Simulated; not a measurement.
Method: DFT PBE, scalar-relativistic, plane waves, PAW. All cells share a 420 eV cutoff and Γ-centred k meshes spaced at most about 0.3 Å⁻¹ (about 0.25 or finer for metals, 2π included). No spin polarisation in the final relaxations.

Temperature and zero-point effects are left out. All come from trial cells, and lower structures may exist.

Task: Which of these relaxed structures of LaSb is the lowest in energy?
A.

```
CELL_PARAMETERS angstrom
4.57013 0.00000 0.00000
0.00000 4.57013 0.00000
0.00000 0.00000 8.36615
ATOMIC_POSITIONS crystal
La 0.50000 0.50000 0.23721
La 0.50000 0.50000 0.76279
Sb 0.00000 0.50000 0.50000
Sb 0.50000 0.00000 0.50000
```

B.

```
CELL_PARAMETERS angstrom
5.63313 0.00000 0.00000
-2.81656 4.87843 0.00000
0.00000 0.00000 5.88026
ATOMIC_POSITIONS crystal
La 0.33333 0.66667 0.00000
La 0.66667 0.33333 0.00000
Sb 0.00000 0.00000 0.00000
Sb 0.00000 0.00000 0.50000
```

Result: A. It has space group P4/mmm (No. 123); the next, B, with space group P6/mmm (No. 191), lies 0.34 eV/atom higher. Counting Sb atoms around La (those within 1.25 times the shortest such distance or 1.15 times the sum of covalent radii, 1.27 where that leaves under three), the lowest has La 4 and the next has La 3. The next holds Sb–Sb chains (shortest 2.94 Å); in the lowest the shortest Sb–Sb distance is 3.23 Å, near bonding range too.

These runs have no spin–orbit coupling, which can matter for Sb. A magnetic state wasn't ruled out in cells without spin, among them P6/mmm. Cells relaxed within their symmetry can be saddle points. The part of the Crystallography Open Database at hand lists LaSb in space group No. 225, which no cell shown has. Some structure types and database cells were kept out of the candidates from the start, so a known form may be missing.

Of two of the runs behind this (PBE cell relaxation; inputs of 4 atoms), the shorter took 1.7 min of wall time and the longer 2.8 min, on one thread of Intel Xeon Platinum 8488C (Sapphire Rapids). Launch command: `dft run input.yaml --threads 1 --pin off --max-ram 2560MiB --backend cpu --events-out ev --progress --plain --runs-dir out`. The hosts were shared, and the program was a development build.
